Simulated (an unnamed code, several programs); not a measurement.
Sr2SO as one 4-atom ordering (P4/mmm) on the rocksalt lattice, relaxed with PBE in the unnamed code (plane waves, PAW): it is tetragonal, P4/mmm (No. 123); conventional cell a = 4.037 Å, c = 5.715 Å, 23.28 Å³ an atom. O is surrounded by 6 Sr at 2.85–2.86 Å; Sr is surrounded by 4 S at 2.85 Å and 2 O at 2.86 Å; S is surrounded by 6 Sr at 2.85–2.86 Å; Sr is surrounded by 4 O at 2.85 Å and 2 S at 2.86 Å. The cell was then scaled with its shape and fractional coordinates held, which makes it stiffer than a relaxed compression. The cell comes from a prototype generator: it can be a known phase or a hypothetical one. Spin polarisation is off.

```tsv
V (Å³/atom)	E (meV/atom)
21.886	17.06
22.585	4.05
23.283	0.00
24.680	13.70
```

Q: Pass a cubic E = c₀ + c₁u + c₂u² + c₃u³, with u = V − 23.108 Å³, through these points.

A: c₀ = 0.24, c₁ = -2.817, c₂ = 8.204, c₃ = -0.6153 (meV and Å³).

Q: Where is the minimum, and what bulk modulus follows?

A: dE/du = 0 at u = +0.175, so V₀ = 23.28 Å³. B = V₀ d²E/dV² = 23.28 × (2c₂ + 6c₃u) = 23.28 × 15.761 = 367 meV/Å³, and 1 meV/Å³ is 0.16022 GPa: 59 GPa. A third-order Birch-Murnaghan fit to all five points gives 23.29 Å³ and 58 GPa.

Q: Predict the energy and the pressure at the withheld volume, 23.982 Å³.

A: With u = +0.874: E ≈ 3.63 meV and P = −dE/dV ≈ -1.62 GPa. The run gives 3.59 meV and, from its stress, -1.61 GPa.

Run times: 5 of the runs behind this (PBE single point; inputs of 4 atoms) took 1.9 to 2.1 s of wall time each (median 2 s), on 2 threads of Arm Neoverse V1. Launch command: `dft run input.yaml --threads 2 --pin off --max-ram 2764MiB --backend cpu --events-out ev --progress --plain --runs-dir out`. The hosts were shared with other jobs. The unnamed code was a development build.
